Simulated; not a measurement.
# ThN (PbO type): equation of state

One table from this session's results is given with a row withheld; the runs are named, their logs left out.

Computed with an electronic-structure code (DFT LDA, scalar-relativistic, plane waves, PAW, unless a step's input says otherwise).

2 further runs of the same task are left out: 2 that didn't finish.

### Starting point

It takes space group P4/nmm (No. 129, tetragonal). The conventional cell has a = 4.087 Å, b = 4.087 Å, c = 5.819 Å, α = 90.00°, β = 90.00°, γ = 90.00°. Th (site symmetry 4mm) has 4 N at 2.32 Å as nearest neighbours. N (site symmetry -4m2) has 4 Th at 2.32 Å as nearest neighbours.

Structure file:

```
Th N
1.0
     4.08666    0.00000    0.00000
     0.00000    4.08666    0.00000
     0.00000    0.00000    5.81857
Th N
2 2
Direct
  0.50000 0.00000 0.18852
  0.00000 0.50000 0.81148
  0.00000 0.00000 0.00000
  0.50000 0.50000 0.00000
```

An earlier run at LDA left this cell at 24.294 Å³/atom and 0.01 GPa (8×8×6 mesh).

Volume factors to run: 0.980, 1.020, 0.960, 1.040.

The first run:

File input.yaml:

```yaml
crystal:
  lattice:
    - [4.0592332541, 0.0, 0.0]
    - [0.0, 4.0592332541, 0.0]
    - [0.0, 0.0, 5.7795189557]
  atoms:
    - { symbol: Th, position: [0.5, 0.0, 0.1885159859] }
    - { symbol: Th, position: [0.0, 0.5, 0.8114840141] }
    - { symbol: "N", position: [0.0, 0.0, 0.0] }
    - { symbol: "N", position: [0.5, 0.5, 0.0] }
basis:
  ecutwfc: 420
  ecutrho_ratio: 4
kpoints:
  mp_grid: { grid: [8, 8, 6] }
hamiltonian:
  xc: lda
scf:
  occupations: { method: gaussian, width: 0.05 }
output:
  forces: true
  stress: true
  eigenvalues: true
relax:
  f_tol: 0.01
  max_steps: 40
  cell: { stress_tol: 0.1, fix: [volume] }
```

Run with:

```sh
$ dft run input.yaml --threads 4 --pin off --max-ram 4096MiB --backend cpu --events-out ev --progress --plain --runs-dir out
```

Among the steps run: At 0.980 of the relaxed volume; At 1.020 of the relaxed volume; Volume × 0.960; Volume × 1.040.

One of the session's tables, all rows but one given; the rest of the session is left out.

It belongs to the step «Energy and pressure against volume». 

```
volume (Å³/atom)  energy (meV/atom)  pressure (GPa)
          23.322               5.98            2.02
          23.808               1.49            0.98
          24.294               0.00            0.01
          24.780                  ?               ?
          25.265               4.91           -1.66
```

Q: Estimate the row for volume (Å³/atom) = 24.780 from the others.

Worked estimate for «energy (meV/atom)». A straight line through the neighbours (24.294, 0.00) and (25.265, 4.91) gives 0.00 + (4.91 − 0.00) × (24.780 − 24.294) / (25.265 − 24.294) = 2.46; a parabola fitted to 3 rows on both sides gives 1.14.

As computed: energy (meV/atom): 1.19; pressure (GPa): -0.86. In «energy (meV/atom)» the line misses by +1.27 and the parabola by -0.05.

Wall-clock times with 4 atoms in the input, where recorded: LDA single point, 19 s; LDA fixed-volume relaxation (4 runs), 24 to 29 s each. They ran on 4 threads of Arm Neoverse N1. This isn't a like-for-like benchmark. The hosts were shared, and the program was a development build.
